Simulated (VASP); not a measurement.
# TiO₂: on-the-fly training of a machine-learned force field

TiO₂, P4_2/mnm (no. 136), 24 atoms in the cell. PBEsol, machine-learned force field (on-the-fly training); PAW potentials Ti, O (PBE set).

Atoms in the training cell: 24; Temperature the field is meant for (K): 500; Ensemble of the training: NpT, Langevin, temperature ramp.

## Input

INCAR:
```
PREC = Normal
ENCUT = 520
EDIFF = 1E-6
ISMEAR = 0
SIGMA = 0.05
ALGO = Normal
LREAL = Auto
LASPH = T
NELM = 80
NELMIN = 4
LWAVE = F
LCHARG = F
GGA = PS
KPAR = 4
IBRION = 0
NSW = 6000
POTIM = 1.5
TEBEG = 150
TEEND = 650
ISYM = 0
MDALGO = 3
LANGEVIN_GAMMA = 10 10
ISIF = 3
RANDOM_SEED = 648065 0 0
LANGEVIN_GAMMA_L = 5
PMASS = 100
ML_LMLFF = T
ML_MODE = train
NWRITE = 0
ML_MCONF = 600
ML_MB = 1200
```

KPOINTS:
```
k-points
0
Monkhorst-Pack
  2 2 2
```

POSCAR:
```
TiO2
1.0
    4.599837323900      4.599837323900      0.000000000000
   -4.599837323900      4.599837323900      0.000000000000
    0.000000000000      0.000000000000      5.918427120000
Ti O
8 16
Direct
   -0.013867601860     -0.003407256824      0.247482152433
    0.010151392284      0.004667130014      0.751112184678
    0.491277337121      0.498486035363      0.257590656324
    0.512440995308      0.491116984116      0.737496725339
    0.504185499432      0.016685052846      0.002056787417
    0.488157204870      0.010751067050      0.488207414404
   -0.007286957160      0.500921438700     -0.007231448733
    0.003197672856      0.495979437540      0.494024446907
    0.312405256755      0.002740645707      0.233343310598
    0.296250529262     -0.004722018489      0.748244582001
    0.796046712030      0.508544492219      0.249615920849
    0.795501893393      0.495150336620      0.745983490318
    0.484043755405      0.302600303630      0.002278839238
    0.500397489035      0.319189102566      0.507264642866
   -0.011254883824      0.819125836347     -0.011169014388
    0.000500164728      0.804390288346      0.479841639531
    0.496809370501      0.695532799791      0.009752596550
    0.497108126578      0.708197527324      0.488858802441
   -0.007642209791      0.192357808587      0.014686989562
    0.019565554549      0.207832497223      0.506507638257
    0.706672605380     -0.000028108760      0.243850276194
    0.704029151969      0.009263918793      0.745979836293
    0.196771606069      0.498630236396      0.256176132413
    0.192305056581      0.501386224152      0.752457221391
```

Commands:
```
cat potpaw_PBE.64/Ti/POTCAR potpaw_PBE.64/O/POTCAR > POTCAR
# POSCAR: the crystal's sites, moved at random by about 0.06 A along each axis
mpirun -np 4 vasp_std > vasp.out
cp ML_ABN ../ML_AB.train
cp ML_FFN ../ML_FF.train
```

## Result

- MD steps with a DFT calculation: 175
- MD steps: 6000
- Force error on the training data while learning (meV/Å): 46.0
- Energy error on the training data while learning (meV/atom): 0.496
- Last threshold of the force error (eV/Å): 0.0205

Errors on the training data as learning went on:

| MD step | Energy (meV/atom) | Forces (meV/Å) | Stress (kbar) |
|---|---|---|---|
| 1 | 0.041 | 156.5 | 294.78 |
| 5 | 0.121 | 66.2 | 0.30 |
| 8 | 0.177 | 49.7 | 0.37 |
| 12 | 0.129 | 37.5 | 0.45 |
| 75 | 0.232 | 33.9 | 0.85 |
| 1660 | 0.254 | 33.4 | 1.05 |
| 2283 | 0.313 | 35.9 | 1.21 |
| 3103 | 0.329 | 37.7 | 1.23 |
| 3449 | 0.372 | 39.7 | 1.29 |
| 3932 | 0.403 | 41.0 | 1.31 |
| 4585 | 0.423 | 42.1 | 1.26 |
| 5088 | 0.438 | 44.2 | 1.28 |
| 5395 | 0.470 | 45.5 | 1.31 |
| 6000 | 0.496 | 46.0 | 1.32 |

DFT calculations in each fifth of the run: 29, 31, 41, 32, 42.

ML_LOGFILE:
```
ML_LOGFILE 0.2.5

* MEMORY INFORMATION ********************

Estimated memory consumption for ML force field generation (MB):

Persistent allocations for force field  :    339.7
|
|-- CMAT for basis  :     52.4
|-- SINV for basis  :     13.1
|-- FMAT for basis  :    242.8
|-- DESC for basis  :      5.9
|-- DESC product matrix  :      6.6

Persistent allocations for ab initio data     :      1.3
|
|-- Ab initio data  :      1.3
|-- Ab initio data (new)  :      0.1

Temporary allocations for sparsification  :    124.8
|
|-- SVD matrices  :    124.7

Other temporary allocations  :     50.1
|
|-- Descriptors  :      9.7
|-- Regression  :     30.1
|-- Prediction  :     10.3

Total memory consumption  :    529.1

********************

* MACHINE LEARNING SETTINGS ********************

General settings
------------------------------------------------------------
Machine learning operation mode in strings (supertag)  :         train (I) ML_MODE
Machine learning operation mode  :             0     ML_ISTART
Machine learning force field type  :        kernel     ML_TYPE
Controls the verbosity of the output at each MD step when machine learning is used  :             1     ML_OUTPUT_MODE
[... 436 lines left out ...]

Program part                                         system clock (sec)       cpu time (sec)
---------------------------------------------------|--------------------|-------------------
Setup (file I/O, parameters,...)                   |              0.262 |              0.251
Descriptor and design matrix                       |             69.695 |             68.957
Sparsification of configurations                   |              4.045 |              4.017
Regression                                         |              5.829 |              5.709
Prediction                                         |            227.087 |            224.910
---------------------------------------------------|--------------------|-------------------
TOTAL                                              |            306.918 |            303.844

********************
```

Limits: These errors are on the data that the field was fitted to, not on fresh structures.

VASP 6.6.1 took 3104 s on 4 cores (Intel Xeon Platinum 8488C (Sapphire Rapids)), a shared host.
